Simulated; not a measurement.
# NaYbSe2, settings compared

The input file (plane waves):

```yaml
crystal:
  lattice:
    - [4.059062, 0.0, 0.0]
    - [-2.029531, 3.515252, 0.0]
    - [-2.029531, 1.171751, 6.920825]
  atoms:
    - { symbol: Se, position: [0.26, 0.74, 0.78] }
    - { symbol: Se, position: [0.74, 0.26, 0.22] }
    - { symbol: Yb, position: [0.0, 0.0, 0.0] }
    - { symbol: Na, position: [0.5, 0.5, 0.5] }
  symmetry: { tolerance: 0.0003 }
kpoints:
  mp_grid: { grid: [5, 5, 5], shift: [0, 0, 0] }
magnetization:
  spin_polarized: false
scf:
  occupations: { method: cold, width: 0.1984 }
hamiltonian:
  pseudopotentials: { kind: paw }
  xc: pbe
basis:
  ecutwfc: 420
output:
  forces: true
  stress: true
  eigenvalues: true
  write_density: true
  write_potential: true
  elf: true
  volumetric_format: npy
```

Launch command:

```bash
dft run input.yaml --threads 1 --pin off --max-ram 2560MiB --backend cpu --events-out ev --progress --plain --runs-dir out
```

Origin of the cell: a known structure type with other elements, at an estimated volume, so it need not be a known compound.

Output of this run (shortened):

```
Pseudopotentials: kind: paw
Pseudopotential: Se, paw, valence charge 16, recommended cutoff 420 eV (normal), Se.paw
Pseudopotential: Yb, paw, valence charge 24, recommended cutoff 420 eV (normal), Yb.paw
Pseudopotential: Na, paw, valence charge 9, recommended cutoff 420 eV (normal), Na.paw
Functional definition: PBE
  exchange = pbe_x(kappa = kappa, mu = beta*pi^2/3)
  correlation = pbe_c(beta = beta)
Crystal: 4 atoms, lattice volume = 98.751 Å³
Basis set: ecut = 420 eV, 1943 PW (Γ), exchange–correlation on 60×60×100 points (8 copies of the dense FFT grid, shifted against one another)
Bands: 39, of which v1, the nominal top of the filled ones, is band 33 counted from 1 (32 counted from 0)
Symmetry: 12 space group operations
Space group: R-3m (ITA 166), of the structure as read, at distance tolerance 1.4e-3 Å
[… 7 lines left out …]
Initial density: superposition of atomic densities (chi_scale 0.1, normalization cell, long waves kept (reshape's long-wave potential 0.12 eV rms))
Functional: x = pbe(κ = 0.804, μ = 0.219515), c = pbe(β = 0.066725)
SCF iter   1: F=—  HF=-26226.324571 eV  Δρ=6.32e-2  dr2=3.87e0
SCF iter   2: F=—  HF=-26225.611817 eV  S|Δr|=    0.00e0  Δρ=4.74e-2  dr2=2.43e0  defer=27
SCF iter   3: F=—  HF=-26225.359641 eV  S|Δr|=    0.00e0  Δρ=2.85e-2  dr2=4.28e-1  defer=27
SCF iter   4: F=—  HF=-26225.499145 eV  S|Δr|=    0.00e0  Δρ=3.96e-2  dr2=1.16e0  defer=27
SCF iter   5: F=—  HF=-26225.258292 eV  S|Δr|=    0.00e0  Δρ=1.01e-2  dr2=7.14e-2  defer=27
[… 7 lines left out …]
SCF iter  13: F=—  HF=-26225.226886 eV  S|Δr|=    0.00e0  Δρ=2.43e-4  dr2=2.95e-5  defer=26
SCF iter  14: F=—  HF=-26225.226855 eV  S|Δr|=    0.00e0  Δρ=2.22e-4  dr2=5.09e-5  defer=26
SCF iter  15: F=—  HF=-26225.226853 eV  S|Δr|=    0.00e0  Δρ=8.83e-5  dr2=6.78e-6  defer=26
SCF iter  16: F=—  HF=-26225.226852 eV  S|Δr|=    0.00e0  Δρ=4.97e-5  dr2=2.35e-6  defer=26
SCF iter  17: F=-26225.226852 eV  HF=-26225.226852 eV  S|Δr|=    0.00e0  Δρ=8.90e-6  dr2=4.05e-8
SCF 1 converged in 17 iterations: F = -26225.226852 eV  dr2 = 4.05e-8
SCF converged after 17 iterations
Stability not checked: this state was not tested for a lower state beside it, because cold or Methfessel-Paxton smearing, or corrected tetrahedra, fill the levels in a way that the test cannot read (fill_not_monotonic; […]
Free energy (F): -26225.226852 eV
Harris-Foulkes:  -26225.226852 eV  (|F-HF|=7.16e-8)
Internal energy: -26225.465090 eV  (E = F + TS)
E sigma→0 (E₀):  -26225.306265 eV
Entropy (-TS):   0.238238 eV (59.560 meV/atom)
Fermi energy:    7.910785 eV
--- Per-component energies (eV) ---
  E_band       = -966.195083
  E_kinetic    = 725.051143
  E_local      = -13216.722963  (includes V_loc(G=0)·N_el)
  E_nonlocal   = -548.414718
  E_hartree    = 5998.567816
  E_xc         = -417.699662
  E_vxc        = -459.016006  (∫ρ·V_xc dr)
  E_paw        = -11426.944117  (= ΣΔE_a)
  E_vpaw       = 535.754821  (= ΣTr[D̂ρ^β])
  E_aug_tail   = -0.001193  (compensation charges beyond the density's cutoff)
  E_ewald      = -7339.301397
  E_smearing   = 0.238238  (= −TS)
  Σ components = -26225.226852   (vs F -26225.226852, Δ=0.00e0)
--- Forces (eV/Å), atoms counted from 1 ---
  atom   1  Se     0.000000    -0.000000    -0.532562
  atom   2  Se    -0.000000     0.000000     0.532562
  atom   3  Yb    -0.000000     0.000000     0.000000
  atom   4  Na     0.000000     0.000000     0.000000
  max |Σ_I F_I| component: 1.11e-16 eV/Å
--- Stress (GPa, compression-positive) ---
        2.596530       0.000000      -0.000000
       -0.000000       2.596530      -0.000000
       -0.000000      -0.000000       2.438035
  P = ⅓ Tr σ = 2.5437 GPa (25.437 kbar)
```

The same input was run again with these changes:

1. `hamiltonian.xc` pbe → lda
2. `hamiltonian.hubbard` default → { sites: [{ species: Yb, l: f, u_eff: 1.0 }], double_counting: fll }
3. `scf.occupations.method` cold → fermi_dirac; `scf.occupations.width` 0.1984 → 0.1; `kpoints.mp_grid.grid` [5, 5, 5] → [6, 6, 6]; `scf.initial_density.chi_scale` default → 0.0
4. `scf.initial_density.chi_scale` default → 0.0

```json
{"run": "base", "end": "converged", "SCF iterations": "17", "P (GPa)": "2.54", "max force component (eV/Å)": "0.533", "moment (μB)": "–", "ΔE(σ→0) (meV/atom)": "0"}
{"run": "1", "end": "converged", "SCF iterations": "16", "P (GPa)": "-1.97", "max force component (eV/Å)": "0.191", "moment (μB)": "–", "ΔE(σ→0) (meV/atom)": "–"}
{"run": "2", "end": "converged", "SCF iterations": "31", "P (GPa)": "2.67", "max force component (eV/Å)": "0.529", "moment (μB)": "–", "ΔE(σ→0) (meV/atom)": "–"}
{"run": "3", "end": "converged", "SCF iterations": "15", "P (GPa)": "3.00", "max force component (eV/Å)": "0.615", "moment (μB)": "–", "ΔE(σ→0) (meV/atom)": "-8.95"}
{"run": "4", "end": "converged", "SCF iterations": "18", "P (GPa)": "2.54", "max force component (eV/Å)": "0.533", "moment (μB)": "–", "ΔE(σ→0) (meV/atom)": "0.00"}
```

Energies are compared only where functional, datasets, charge and starting cell are the same.

Caveats of the base run: f shells without a U or exact exchange are poorly placed; no spin polarisation, so a magnetic state may lie lower; no spin-orbit coupling, though heavy elements are present; the k mesh is coarse if the cell is a metal; wide smearing.

The base run took 8.7 s on 1 thread of Arm Neoverse V1, with other jobs on the host, peak memory 0.39 GiB, from the program's own first density.
